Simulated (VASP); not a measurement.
MgSe, 4 atoms in the cell. It takes space group Imm2 (No. 44, orthorhombic). The conventional cell has a = 4.180 Å, b = 4.221 Å, c = 5.912 Å, α = 90.00°, β = 90.00°, γ = 90.00°. Around Mg (site symmetry mm2) lie 4 Se at 2.56 to 2.58 Å. Se (site symmetry mm2) is surrounded by 4 Mg at 2.56 to 2.58 Å. The cell comes from a database or a generator and needn't be the stable form of this composition.

```yaml
Program: VASP 6.6.1
Task: relaxation of cell and atoms
Functional: LDA
Potentials_or_basis: VASP PAW LDA potentials, release 64 (Mg, Se)
Cutoff: 600 eV
k_mesh: 6 × 4 × 6
Occupations: gaussian, width 0.02 eV
Spin: no spin polarisation
Further_INCAR_settings: ALGO = Normal; EDIFF = 1e-06; IBRION = 2; EDIFFG = -0.01; NSW = 60; ISIF = 3
```

Potentials or basis: VASP PAW LDA potentials, release 64 (Mg, Se).

Launch:

```sh
$ cat potpaw_LDA.64/Mg/POTCAR potpaw_LDA.64/Se/POTCAR > POTCAR
$ mpirun -np 1 vasp_std > vasp.out
```

Hardware: 1 thread of Intel(R) Xeon(R) 6975P-C (Granite Rapids), on a shared host.

Task: How long does it take, and how much memory?

Result: It took 68 s on 1 thread of Intel(R) Xeon(R) 6975P-C (Granite Rapids) (shared host), peak memory 0.25 GiB. Counts: scf iterations 37, k points 48, ion steps 5.
